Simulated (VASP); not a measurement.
# OF2 (P1) in VASP: single point with r2SCAN

Aim: the single point of OF2 with r2SCAN.

Program: VASP 6.6.1. These are calculated values, not measurements. Logs are shortened: lines on timing, memory, paths and dates and some standing lists are left out, and cuts for length are marked.

### 1 Starting point

The typed cell holds 12 atoms: a = 5.410 Å, b = 5.222 Å, c = 5.179 Å, α = 60.33°, β = 61.45°, γ = 91.39°.

The cell was built by a generator and needn't be a form met in nature.

### 2 Single point, r2SCAN

POSCAR

```
OF2
1.0
   -0.0644562800      5.4081508200      0.1173753000
    5.2212558400     -0.0644562800     -0.0121117100
    2.5872113900      2.5864494100     -3.6652363700
O F
4 8
Direct
    0.3507960000      0.1100450000      0.7944140000
    0.1020790000      0.3657860000      0.2742430000
    0.6532260000      0.8874070000      0.2094460000
    0.8993930000      0.6585160000      0.6972670000
    0.6012590000      0.2070290000      0.6099770000
    0.2258740000      0.2825090000      0.1207310000
    0.2969260000      0.2067380000      0.5821160000
    0.2070290000      0.5782530000      0.0850450000
    0.3797000000      0.8097390000      0.3873020000
    0.8209540000      0.3532980000      0.8901260000
    0.7099320000      0.7951540000      0.4138470000
    0.7986250000      0.7038720000      0.8801220000
```

INCAR.step1

```
  ALGO = Normal
  EDIFF = 1E-4
  ENCUT = 520
  GGA = PE
  ISMEAR = -5
  LASPH = True
  LCHARG = False
  LREAL = False
  LWAVE = True
  NELM = 100
  PREC = Accurate
  SIGMA = 0.0158
```

INCAR.step2

```
  ALGO = Normal
  EDIFF = 1E-7
  ENCUT = 520
  ISIF = 2
  ISMEAR = 1
  ISTART = 1
  LASPH = True
  LCHARG = False
  LMIXTAU = True
  LORBIT = 10
  LREAL = False
  LWAVE = False
  METAGGA = R2SCAN
  NELM = 100
  PREC = Accurate
  SIGMA = 0.0158
```

KPOINTS

```
Automatic mesh
0
Gamma
  4 4 5
  0 0.5 0
```

Potentials or basis: VASP PAW PBE potentials, release 64 (O, F).

Started as:

```sh
cat potpaw_PBE.64/O/POTCAR potpaw_PBE.64/F/POTCAR > POTCAR
cp INCAR.step1 INCAR
mpirun -np 1 vasp_std > vasp.out
cp INCAR.step2 INCAR
mpirun -np 1 vasp_std > vasp.out
```

OUTCAR:

```text
EDIFF = 1E-7
   ENCUT = 520
   ISIF = 2
   ISMEAR = 1
   ISTART = 1
   LASPH = True
   LORBIT = 10
   LREAL = False
   METAGGA = R2SCAN
   NELM = 100
   PREC = Accurate

 ion  position               nearest neighbor table
   1  0.351  0.110  0.794-   5 1.12   7 1.15
   2  0.102  0.366  0.274-   8 0.94   6 1.06
   3  0.653  0.887  0.209-  11 1.12   9 1.22
   4  0.899  0.659  0.697-  12 0.99  10 1.31
   5  0.601  0.207  0.610-   1 1.12   7 1.72
   6  0.226  0.283  0.121-   2 1.06   8 1.47
   7  0.297  0.207  0.582-   1 1.15   5 1.72
   8  0.207  0.578  0.085-   2 0.94   6 1.47
   9  0.380  0.810  0.387-   3 1.22  11 1.86
  10  0.821  0.353  0.890-   4 1.31  12 1.81
  11  0.710  0.795  0.414-   3 1.12   9 1.86
  12  0.799  0.704  0.880-   4 0.99  10 1.81

 -----------------------------------------------------------------------------
|                                                                             |
|           W    W    AA    RRRRR   N    N  II  N    N   GGGG   !!!           |
|           W    W   A  A   R    R  NN   N  II  NN   N  G    G  !!!           |
|           W    W  A    A  R    R  N N  N  II  N N  N  G       !!!           |
|           W WW W  AAAAAA  RRRRR   N  N N  II  N  N N  G  GGG   !            |
|           WW  WW  A    A  R   R   N   NN  II  N   NN  G    G                |
|           W    W  A    A  R    R  N    N  II  N    N   GGGG   !!!           |
|                                                                             |
|     The distance between some ions is very small. Please check the          |
|     nearest-neighbor list in the OUTCAR file.                               |
|     I HOPE YOU KNOW WHAT YOU ARE DOING!                                     |
|                                                                             |
 -----------------------------------------------------------------------------

  LATTYP: Found a triclinic cell.
 ALAT       =     5.4098083945
 B/A-ratio  =     1.4066172997
 C/A-ratio  =     0.9572513192
 COS(alpha) =     0.0001209529
 COS(beta)  =     0.4779927034
 COS(gamma) =     0.7276030696

  Lattice vectors:

 A1 = (   0.0644562800,  -5.4081508200,  -0.1173753000)
 A2 = (   5.2857121200,  -5.4726071000,  -0.1294870100)
 A3 = (  -2.5872113900,  -2.5864494100,   3.6652363700)

Analysis of symmetry for initial positions (statically):
=====================================================================
 Subroutine PRICEL returns:
[... 172 lines left out ...]
   LEPSILON=     F    determine dielectric tensor
   LRPA    =     F    only Hartree local field effects (RPA)
 non-spin polarized calculation
 Methfessel and Paxton  Order N= 1 SIGMA  =   0.02
  energy-cutoff  :      520.00
  volume of cell :      104.91
 maximum number of plane-waves:      2871
   NGX = 21   NGY = 19   NGZ = 19

 number of electron      79.9999990 magnetization

 Free energy of the ion-electron system (eV)
  ---------------------------------------------------
  ext. energy  EPLUGINS =         0.00000000
  ---------------------------------------------------
  free energy    TOTEN  =        -6.70697213 eV

  energy without entropy =       -6.70707713  energy(sigma->0) =       -6.70700713

 E-fermi :   3.8783     XC(G=0): -10.8829

 val. band max:        3.8682720992   @ k =   0.0000  -0.1250   0.4000
 cond. band min:       8.0303164404   @ k =   0.0000   0.3750   0.0000
 fundamental gap:      4.1620443412
 Fermi energy:         3.8782948678

 k-point     1 :       0.0000    0.1250    0.0000
  band No.  band energies     occupation
      1     -42.7023      2.00000
      2     -38.0501      2.00000
      3     -35.3013      2.00000
      4     -34.0106      2.00000
      5     -29.9587      2.00000
      6     -27.6446      2.00000
[... 1213 lines left out ...]
     47      13.2288      0.00000
     48      13.4268      0.00000

 [... further k-points ...]

------------------------ aborting loop because EDIFF is reached ----------------------------------------

  FORCE on cell =-STRESS in cart. coord.  units (eV):
  Direction    XX          YY          ZZ          XY          YZ          ZX
  --------------------------------------------------------------------------------------
  -------------------------------------------------------------------------------------
  Total      143.5845307     85.8750866    135.2598569    -12.2724127      4.9554071     -1.2427537
  in kB     2192.7181485   1311.4216416   2065.5898069   -187.4153289     75.6753596    -18.9784278
  external PRESSURE =    1856.5765323 kB  Pullay stress =       0.0000000 kB

 VOLUME and BASIS-vectors are now :
 -----------------------------------------------------------------------------
  energy-cutoff  :      520.00
  volume of cell :      104.91
      direct lattice vectors                 reciprocal lattice vectors
    -0.064456280  5.408150820  0.117375300     0.002550399  0.182108338  0.130308765
     5.221255840 -0.064456280 -0.012111710     0.191829924 -0.000642687  0.134955085
     2.587211390  2.586449410 -3.665236370    -0.000552225  0.005833950 -0.269106657

 POSITION                                       TOTAL-FORCE (eV/Angst)
 -----------------------------------------------------------------------------------
      2.60728      3.94478     -2.87187        -0.038659     -4.021556    -27.885647
      2.61281      1.23780     -0.99761       -26.382609    -15.697763    -82.080848
      5.13316      4.01727     -0.70174        -2.762435     -8.633035     21.735559
      5.18429      6.62505     -2.45806       -36.227524      4.779264     43.325508
      2.62034      4.81603     -2.16764         0.303644     24.941114     14.760798
      1.77285      1.51562     -0.41942       -48.782336     12.389953     17.343219
      2.56635      3.09811     -2.10124        -0.949825    -20.721833     13.321368
      3.22589      1.30234     -0.29441        75.858262      2.654532     64.598174
      5.20541      3.00302     -1.38479         0.598525    -11.380219     -6.365164
      4.09469      6.71934     -3.17044        -7.612257      0.983526     -3.140256
      5.17665      4.85856     -1.44315         0.951311     19.347741    -15.565805
      5.90068      6.55011     -3.14064        45.043902     -4.641724    -40.046904
 -----------------------------------------------------------------------------------
    total drift:                               -0.009000     -0.004143     -0.000125

  FREE ENERGIE OF THE ION-ELECTRON SYSTEM (eV)
  ---------------------------------------------------
  free  energy   TOTEN  =        -6.7069721326 eV

  energy  without entropy=       -6.7070771274  energy(sigma->0) =       -6.70700713

 total charge

# of ion       s       p       d       tot
------------------------------------------
    1        1.631   3.743   0.000   5.375
    2        1.682   4.189   0.000   5.871
    3        1.629   3.644   0.000   5.274
    4        1.654   3.803   0.000   5.457
    5        1.789   4.543   0.000   6.332
    6        1.816   4.671   0.000   6.487
    7        1.786   4.518   0.000   6.303
    8        1.829   4.862   0.000   6.691
    9        1.782   4.404   0.000   6.185
   10        1.785   4.355   0.000   6.141
   11        1.790   4.521   0.000   6.310
   12        1.807   4.706   0.000   6.513
--------------------------------------------------
tot         20.981  51.959   0.000  72.940
```

OUTCAR.step1:

```text
EDIFF = 1E-4
   ENCUT = 520
   GGA = PE
   ISMEAR = -5
   LASPH = True
   LREAL = False
[... 1506 lines left out ...]
      4.09469      6.71934     -3.17044        -8.014023      0.994543     -3.341250
      5.17665      4.85856     -1.44315         0.912531     19.369327    -15.456831
      5.90068      6.55011     -3.14064        44.732310     -4.574910    -39.685485
 -----------------------------------------------------------------------------------
    total drift:                                0.017722      0.005098      0.001174

  FREE ENERGIE OF THE ION-ELECTRON SYSTEM (eV)
  ---------------------------------------------------
  free  energy   TOTEN  =         8.6020391541 eV

  energy  without entropy=        8.6020391541  energy(sigma->0) =        8.60203915
```

Wall time 8.9 min (1 thread of AMD EPYC 9R45 (Zen 5), shared host); peak memory 0.3 GiB.

Results:

| Property | Result |
| --- | --- |
| Free energy | -6.7070 eV |
| Pressure | 185.7 GPa |
| Largest force | 99.672 eV/Å |
| Band gap on the k mesh | 4.16 eV, indirect (least direct gap 4.19 eV) |
| Valence electrons inside the program's atomic spheres | O 5.38, 5.87, 5.27, 5.46; F 6.33, 6.49, 6.30, 6.69, 6.18, 6.14, 6.31, 6.51 |

Forces in eV/Å, atoms in the order of the input:
```
O    -0.039  -4.022 -27.886
O   -26.383 -15.698 -82.081
O    -2.762  -8.633  21.736
O   -36.228   4.779  43.326
F     0.304  24.941  14.761
F   -48.782  12.390  17.343
F    -0.950 -20.722  13.321
F    75.858   2.655  64.598
F     0.599 -11.380  -6.365
F    -7.612   0.984  -3.140
F     0.951  19.348 -15.566
F    45.044  -4.642 -40.047
```

Stress tensor (GPa, compression positive):
```
219.27 -18.74  -1.90
-18.74 131.14   7.57
 -1.90   7.57 206.56
```

Levels at points of the mesh, in eV from the valence-band top:
| k point | band 37 | band 38 | band 39 | band 40 | band 41 | band 42 | band 43 | band 44 |
| --- | --- | --- | --- | --- | --- | --- | --- | --- |
| (0.00, 0.12, 0.00) | -2.07 | -1.60 | -1.29 | -0.07 | 4.25 | 5.78 | 6.83 | 7.68 |

Caveat: the pressure on the cell as given is tens of GPa; the standard files for N, O and F lose accuracy on very short bonds; the PAW data sets were made with another functional, which shifts forces and pressure a little. r2SCAN opens gaps a little over a GGA but as a rule still falls short of measured ones.
